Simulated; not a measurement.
Theory: DFT PBE, scalar-relativistic, plane waves, PAW. Settings: cutoff 420 eV, Γ-centred meshes spaced at most about 0.3 Å⁻¹ (2π included), Gaussian smearing. No spin polarisation.

These are static total energies at zero pressure.

Compare these two cells of BeCd2S3, each relaxed at this level.

A.

Space group Imm2 (No. 44). a = 3.869 Å, b = 11.762 Å, c = 5.672 Å, α = 90.00°, β = 90.00°, γ = 90.00°
| atom | site | symmetry | x | y | z |
| --- | --- | --- | --- | --- | --- |
| Be | 2a | mm2 | 0.0000 | 0.0000 | 0.9901 |
| Cd | 4d | m.. | 0.5000 | 0.1594 | 0.4930 |
| S | 2b | mm2 | 0.5000 | 0.0000 | 0.1880 |
| S | 4d | m.. | 0.5000 | 0.3519 | 0.2830 |

B.

Space group P3m1 (No. 156). a = 3.924 Å, b = 3.924 Å, c = 9.877 Å, α = 90.00°, β = 90.00°, γ = 120.00°
| atom | site | symmetry | x | y | z |
| --- | --- | --- | --- | --- | --- |
| Be | 1a | 3m. | 0.0000 | 0.0000 | 0.0058 |
| Cd | 1c | 3m. | 0.6667 | 0.3333 | 0.6890 |
| Cd | 1b | 3m. | 0.3333 | 0.6667 | 0.3233 |
| S | 1b | 3m. | 0.3333 | 0.6667 | 0.5774 |
| S | 1a | 3m. | 0.0000 | 0.0000 | 0.2143 |
| S | 1c | 3m. | 0.6667 | 0.3333 | 0.9453 |

**Question.** Which would you expect to be lower, and how large is the difference?

**Answer.** A is lower, by 81 meV/atom. A has Be and Cd ordered on zinc blende sites, space group Imm2 (No. 44), 21.5 Å³/atom and a gap of 1.67 eV on its mesh; B has Be and Cd ordered on zinc blende sites, space group P3m1 (No. 156), 21.9 Å³/atom and a gap of 1.54 eV. Counting S atoms around Be and Cd (those within 1.25 times the shortest such distance or 1.15 times the sum of covalent radii; a plus sign parts nearer from farther groups), A has Be 4, Cd 4 and B has Be 1+3, Cd 4. In A, Be is surrounded by 2 S at 2.10 Å and 2 S at 2.24 Å; Cd is surrounded by 4 S at 2.54–2.56 Å; S on a site of symmetry mm2 has 2 Be at 2.24 Å and 2 Cd at 2.55 Å; 1 more site not described. In B, Be is surrounded by 1 S at 2.06 Å and 3 S at 2.34 Å; around Cd on its first site lie 4 S at 2.52–2.53 Å; S on its first site has 4 Cd at 2.51–2.52 Å; 3 more sites not described. Both come from invented guesses. The lowest form computed isn't among them: it has Be and Cd ordered on wurtzite sites, space group Cmc2_1 (No. 36), 21.4 Å³/atom and lies 29 meV/atom below the best shown.

Kohn–Sham gaps at this level usually fall short of measured ones. Cells relaxed within their symmetry can be saddle points. Some types were kept out of the candidates beforehand, so the set may lack a known form.
